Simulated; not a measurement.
## As started on an In site in zincblende InAs, 64 atoms, charge +2

All numbers below come from an electronic-structure code, DFT, PBEsol, PAW, plane waves.

Command:

```sh
dft run in.yaml --threads 8 --pin off --max-ram 118750MiB --runs-dir r --events-out ev --progress --plain --backend cuda --devices 0, --max-vram 170GiB
```

The input less its lattice and atoms:

```yaml
crystal:
  symmetry: { detect: false }
kpoints:
  mp_grid: { grid: [1, 1, 1], shift: [0.25, 0.25, 0.25] }
hamiltonian:
  xc: pbesol
total_charge: 2
scf:
  occupations: { method: fermi_dirac, width: 0.01 }
relax:
  f_tol: 0.03
  max_steps: 80
  escape_saddle: false
  adjacent_minimum: "off"
output:
  forces: true
  eigenvalues: true
  populations: true
  charged_corrections: { epsilon: 15.1 }
```

Start:

```
In As
1.0
    12.17468    0.00000    0.00000
     0.00000   12.17468    0.00000
     0.00000    0.00000   12.17468
In As
31 33
Direct
  0.99846 0.99640 0.99981
  0.00129 0.00067 0.49984
  0.99714 0.49824 0.99848
  0.00230 0.49611 0.50090
  0.49788 0.99640 0.99843
  0.49998 0.00174 0.50271
  0.50116 0.49774 0.00106
  0.24816 0.24905 0.99808
  0.25049 0.25054 0.50120
  0.25220 0.74909 0.99992
  0.24850 0.74931 0.50060
  0.74994 0.24831 0.00203
  0.75010 0.25019 0.50013
  0.74814 0.75105 0.99708
  0.75193 0.74982 0.50120
  0.25107 0.99850 0.25211
  0.25239 0.99958 0.74840
  0.24720 0.50075 0.25273
  0.25162 0.49939 0.74857
  0.75038 0.99828 0.24791
  0.74977 0.99832 0.75290
  0.75052 0.49958 0.24852
  0.74721 0.49949 0.75219
  0.00051 0.25006 0.24793
  0.00199 0.25329 0.74852
  0.99648 0.75112 0.25014
  0.99892 0.74754 0.74954
  0.49974 0.25265 0.25045
  0.49780 0.24926 0.75034
  0.50116 0.75135 0.24705
  0.50054 0.75180 0.74896
  0.50114 0.49690 0.50121
  0.12515 0.12420 0.12368
  0.12351 0.12623 0.62589
  0.12684 0.62510 0.12339
  0.12460 0.62571 0.61845
  0.62036 0.12814 0.12453
  0.62734 0.12996 0.62160
  0.62605 0.62451 0.12299
  0.62395 0.62224 0.62348
  0.37425 0.37560 0.12529
  0.37450 0.37335 0.62301
  0.37267 0.87450 0.12591
  0.37752 0.87336 0.62431
  0.87733 0.37539 0.12470
  0.87470 0.37502 0.62478
  0.87461 0.87539 0.12165
  0.87537 0.87406 0.62662
  0.37728 0.12081 0.37187
  0.37761 0.12532 0.87328
  0.37593 0.62462 0.37667
  0.37803 0.62414 0.87516
  0.87363 0.12538 0.37616
  0.87525 0.12399 0.87411
  0.87211 0.62771 0.37487
  0.87452 0.62466 0.87466
  0.12342 0.37463 0.37202
  0.12356 0.37220 0.87445
  0.12735 0.87514 0.37761
  0.12326 0.87506 0.87352
  0.62124 0.37777 0.37308
  0.62536 0.37313 0.87752
  0.62446 0.87316 0.37377
  0.62267 0.87618 0.87635
```

Steps:

| step | energy less the first (eV) | largest force component (eV/Å) |
| --- | --- | --- |
| start | 0.000 | 0.852 |
| 1 | -0.242 | 0.864 |
| 2 | -0.705 | 0.046 |
| 3 | -0.706 | 0.020 |

A structure on the way, about -0.24 eV from the start:

```xyz
64
Lattice="12.1747 0.0000 0.0000 0.0000 12.1747 0.0000 0.0000 0.0000 12.1747" Properties=species:S:1:pos:R:3 pbc="T T T"
In    0.0191    0.0035   12.1514
In    0.0018    0.0094    6.0413
In   12.1683    6.0692    0.0257
In   12.1720    6.0804    6.0794
In    6.0845    0.0207    0.0141
In    6.0811    0.0074    6.0680
In    6.0632    6.0776   12.1740
In    3.0224    3.0297    0.0089
In    3.0651    3.0335    5.9555
In    3.0086    9.1169   12.1671
In    3.0323    9.1019    6.1477
In    9.1319    3.0086   12.1566
In    9.1303    2.9915    6.1716
In    9.1544    9.1307    0.0185
In    9.1617    9.1242    5.9508
In    3.0199    0.0174    3.0270
In    3.0162   12.1720    9.1488
In    3.0357    5.9940    3.0285
In    3.0468    6.2048    9.1227
In    9.1160   12.1744    3.0531
In    9.1723    0.0534    9.1299
In    9.1167    6.1911    3.0620
In    9.1352    6.0006    9.1215
In   12.1693    2.9905    3.0186
In    0.0035    3.0334    9.1239
In    0.0124    9.1098    3.0303
In    0.0229    9.1558    9.1301
In    5.9803    3.0416    3.0492
In    6.1718    3.0337    9.1263
In    6.1901    9.1395    3.0557
In    5.9853    9.1225    9.1198
As    6.0798    6.1489    6.0674
As    1.5130    1.4774    1.5058
As    1.5790    1.5432    7.5805
As    1.5072    7.6036    1.5642
As    1.4948    7.5787    7.6652
As    7.6396    1.5208    1.5823
As    7.5936    1.4341    7.6596
As    7.5918    7.6109    1.4863
As    7.5590    7.5518    7.5204
As    4.5198    4.5565    1.4879
As    4.6476    4.6496    7.5075
As    4.5650   10.6116    1.5346
As    4.5232   10.6877    7.5872
As   10.5726    4.5461    1.5660
As   10.6573    4.5703    7.6001
As   10.6659   10.6657    1.5368
As   10.6218   10.6478    7.5911
As    4.5216    1.5364    4.5899
As    4.5345    1.5451   10.6283
As    4.6424    7.5158    4.6002
As    4.5528    7.6124   10.6691
As   10.6228    1.5365    4.5191
As   10.6954    1.5562   10.6591
As   10.7532    7.5282    4.5763
As   10.6458    7.6120   10.6191
As    1.4920    4.5229    4.5658
As    1.5640    4.6064   10.6001
As    1.5245   10.6034    4.5221
As    1.5605   10.6342   10.6577
As    7.5294    4.6230    4.6811
As    7.5976    4.5638   10.6518
As    7.6093   10.7022    4.6054
As    7.6313   10.6433   10.6102
```

End:

```xyz
64
Lattice="12.1747 0.0000 0.0000 0.0000 12.1747 0.0000 0.0000 0.0000 12.1747" Properties=species:S:1:pos:R:3 pbc="T T T"
In   12.1671   12.1644   12.1663
In    0.0056    0.0011    6.0745
In    0.0018    6.0721   12.1742
In    0.0125    6.0803    6.0827
In    6.0706    0.0047    0.0008
In    6.0853    0.0103    6.0820
In    6.0835    6.0871    0.0046
In    3.0255    3.0222   12.1473
In    3.0455    3.0408    6.0162
In    3.0332    9.1347    0.0009
In    3.0535    9.1245    6.1435
In    9.1355    3.0309    0.0047
In    9.1251    3.0486    6.1425
In    9.1387    9.1332   12.1692
In    9.1342    9.1307    6.0282
In    3.0183   12.1527    3.0219
In    3.0423    0.0024    9.1337
In    3.0370    6.0154    3.0371
In    3.0553    6.1444    9.1206
In    9.1334    0.0015    3.0354
In    9.1422   12.1646    9.1379
In    9.1235    6.1409    3.0508
In    9.1338    6.0256    9.1301
In   12.1504    3.0188    3.0228
In    0.0081    3.0336    9.1324
In    0.0023    9.1323    3.0353
In   12.1703    9.1339    9.1367
In    6.0134    3.0424    3.0361
In    6.1513    3.0555    9.1180
In    6.1420    9.1276    3.0458
In    6.0390    9.1325    9.1306
As    6.0905    6.0950    6.0831
As    1.5091    1.5109    1.5049
As    1.5490    1.5410    7.6020
As    1.5405    7.6029    1.5397
As    1.5052    7.6081    7.6071
As    7.6013    1.5416    1.5442
As    7.6143    1.4983    7.6098
As    7.6085    7.6082    1.5033
As    7.5422    7.5327    7.5345
As    4.5478    4.5520    1.4827
As    4.6397    4.6353    7.5157
As    4.5632   10.6239    1.5370
As    4.5732   10.6711    7.6053
As   10.6216    4.5652    1.5392
As   10.6760    4.5635    7.6050
As   10.6512   10.6497    1.5212
As   10.6417   10.6350    7.6052
As    4.5490    1.4872    4.5456
As    4.5736    1.5450   10.6146
As    4.6301    7.5209    4.6261
As    4.5686    7.6115   10.6687
As   10.6217    1.5351    4.5688
As   10.6547    1.5202   10.6504
As   10.6737    7.6019    4.5672
As   10.6378    7.6035   10.6358
As    1.4893    4.5444    4.5472
As    1.5426    4.5692   10.6178
As    1.5399   10.6184    4.5673
As    1.5217   10.6529   10.6476
As    7.5180    4.6295    4.6318
As    7.6095    4.5671   10.6749
As    7.6058   10.6703    4.5674
As    7.6090   10.6400   10.6427
```

Self-consistency was reached.

Time: 4.3 s of wall time on one NVIDIA GB200 with 8 processor threads, on a host shared with other runs; peak host memory 2.2 GiB.

Problem. How much energy did the relaxation gain, and which atom moved most?

Solution. 0.71 eV in 3 steps, from a start with small random displacements; atom 42 (As) moved 0.14 Å, the median atom 0.05 Å (drift of the whole cell removed).

The one k point has no symmetry partners, which can distort the end along one axis.
